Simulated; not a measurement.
Molecular dynamics on a 2×2×1 supercell (16 atoms) of LuScAs₂ (ordering on rocksalt), relaxed with r2SCAN. Forces come from r2SCAN: constant energy and volume (NVE), velocities drawn at 600 K, steps of 1 fs. Computed, non-magnetic; the trajectory is short and the cell small, so nothing here is a converged average. The structure comes from a prototype and may be hypothetical.

```yaml
crystal:
  lattice:
    - [7.8937986761, 0.0, 0.0]
    - [0.0, 7.8937986761, 0.0]
    - [0.0, 0.0, 5.5797534964]
  atoms:
    - { symbol: Sc, position: [0.0, 0.0, 0.0] }
    - { symbol: As, position: [0.0, 0.0, 0.5] }
    - { symbol: Lu, position: [0.25, 0.25, 0.5] }
    - { symbol: As, position: [0.25, 0.25, 0.0] }
    - { symbol: Sc, position: [0.0, 0.5, 0.0] }
    - { symbol: As, position: [0.0, 0.5, 0.5] }
    - { symbol: Lu, position: [0.25, 0.75, 0.5] }
    - { symbol: As, position: [0.25, 0.75, 0.0] }
    - { symbol: Sc, position: [0.5, 0.0, 0.0] }
    - { symbol: As, position: [0.5, 0.0, 0.5] }
    - { symbol: Lu, position: [0.75, 0.25, 0.5] }
    - { symbol: As, position: [0.75, 0.25, 0.0] }
    - { symbol: Sc, position: [0.5, 0.5, 0.0] }
    - { symbol: As, position: [0.5, 0.5, 0.5] }
    - { symbol: Lu, position: [0.75, 0.75, 0.5] }
    - { symbol: As, position: [0.75, 0.75, 0.0] }
kpoints:
  mp_grid: { grid: [2, 2, 2] }
hamiltonian:
  xc: r2scan
scf:
  occupations: { method: fermi_dirac, width: 0.052 }
md:
  ensemble: nve
  temperature: 600
  timestep: 1.0
  n_steps: 40
  initial_velocities: maxwell_boltzmann
  seed: 9486
```

Command: `dft run input.yaml --threads 4 --pin off --max-ram 3686MiB --backend cpu --events-out ev --progress --plain --runs-dir out`. It ended after 7.6 min on 4 threads of Arm Neoverse V1 (shared host); peak host memory 2.5 GiB.

```csv
step,t (fs),T (K),free energy F from step 0 (meV/atom),kinetic energy (meV/atom),largest force (eV/Å)
0,0,600,0.0,72.7,0.00
1,1,599,0.1,72.6,0.07
2,2,597,0.3,72.4,0.14
3,3,594,0.7,72.0,0.21
4,4,590,1.2,71.5,0.28
5,5,584,1.9,70.8,0.35
6,6,578,2.7,70.0,0.42
7,7,570,3.7,69.0,0.49
8,8,561,4.8,68.0,0.55
9,9,551,6.0,66.7,0.62
10,10,540,7.3,65.4,0.69
11,11,527,8.8,63.9,0.76
12,12,514,10.4,62.3,0.83
13,13,501,12.0,60.7,0.89
14,14,486,13.8,58.9,0.96
15,15,471,15.7,57.0,1.02
16,16,455,17.6,55.1,1.09
17,17,438,19.6,53.1,1.15
18,18,421,21.6,51.1,1.21
19,19,404,23.7,49.0,1.27
20,20,387,25.9,46.8,1.33
21,21,369,28.0,44.7,1.39
22,22,351,30.2,42.5,1.44
23,23,333,32.3,40.4,1.50
24,24,315,34.5,38.2,1.55
25,25,298,36.6,36.1,1.60
26,26,281,38.7,34.0,1.65
27,27,264,40.7,32.0,1.69
28,28,247,42.7,30.0,1.74
29,29,232,44.6,28.1,1.78
```

The temperature goes from 600 K to 232 K in 29 fs. The atoms start on their lattice sites with kinetic energy alone, so much of it first passes into potential energy. The conserved energy stays within 0.01 meV an atom. By the last step the atoms have moved 0.11 Å in the root mean square, the drift of the whole cell taken out, 0.16 Å at most. The job's limit cut the run after 29 of 40 steps.

Positions (Å) and forces (eV/Å) at step 29:
```
Sc   0.002   0.080  -0.016    -0.174  -0.620   0.261
As   0.071   0.127   2.829    -0.857  -1.539  -0.249
Lu   1.921   1.957   2.790     0.808   0.571   0.549
As   1.919   1.979   0.084     0.349  -0.054  -0.797
Sc   0.057   3.891   0.054    -0.184   0.683  -0.401
As   0.003   3.968   2.756     0.165   0.327   0.464
Lu   1.971   5.906   2.796     0.245   0.167   0.074
As   2.040   5.966   0.007    -0.463  -0.388  -0.052
Sc   4.034   0.021  -0.112    -0.531  -0.526   0.565
As   3.892   0.046   2.773     0.629  -0.327  -0.232
Lu   6.011   2.050   2.768    -0.567  -0.861   0.382
As   5.819   1.937   0.020     1.005   0.061  -0.334
Sc   3.958   3.815   0.098    -0.405   0.739  -0.413
As   4.013   3.820   2.817    -0.657   0.969   0.219
Lu   5.882   5.894   2.729     0.101   0.446   0.717
As   5.840   5.844   0.039     0.535   0.351  -0.754
```
